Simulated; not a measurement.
## ScGa2As3 (Cmc2_1) at 2 levels of theory

One geometry, relaxed with PBE; plane waves with PAW potentials, scalar-relativistic. No spin polarisation. Gaps are the least over mesh and band path; pressure is positive in compression.

```cif
data_structure
_symmetry_space_group_name_H-M 'P 1'
_symmetry_Int_Tables_number 1
_cell_length_a 7.2788
_cell_length_b 7.2788
_cell_length_c 6.6523
_cell_angle_alpha 90.000
_cell_angle_beta 90.000
_cell_angle_gamma 59.978
_cell_volume 305.16
loop_
_atom_site_label
_atom_site_type_symbol
_atom_site_fract_x
_atom_site_fract_y
_atom_site_fract_z
_atom_site_occupancy
Sc1 Sc 0.16652 0.83348 0.49297 1
Sc2 Sc 0.83348 0.16652 0.99297 1
Ga1 Ga 0.49294 0.16680 0.50283 1
Ga2 Ga 0.83320 0.50706 0.50283 1
Ga3 Ga 0.16680 0.49294 0.00283 1
Ga4 Ga 0.50706 0.83320 0.00283 1
As1 As 0.51634 0.83391 0.37684 1
As2 As 0.16609 0.48366 0.37684 1
As3 As 0.81299 0.18701 0.39269 1
As4 As 0.83391 0.51634 0.87684 1
As5 As 0.48366 0.16609 0.87684 1
As6 As 0.18701 0.81299 0.89269 1
```

| level | cutoff (eV) | k mesh | gap (eV) | pressure (GPa) |
| --- | --- | --- | --- | --- |
| PBE | 420 | 6×6×4 | 1.30 | 0.0 |

Problem. What comes out on the same cell with r2SCAN?

Solution.
| level | cutoff (eV) | k mesh | gap (eV) | pressure (GPa) |
| --- | --- | --- | --- | --- |
| r2SCAN | 500 | 6×6×4 | 1.57 | -1.9 |

The cell was found from a proposed guess, not taken from experiment.

Wall-clock times with 12 atoms in the input, where recorded: PBE cell relaxation (2 runs), 1.7 to 6.1 min each; PBE single point, 8 min; r2SCAN single point, 13 min. They ran on one thread of Intel Xeon Platinum 8488C (Sapphire Rapids). The times give a sense of scale, and aren't a controlled comparison. The hosts were shared, and the program was a development build.
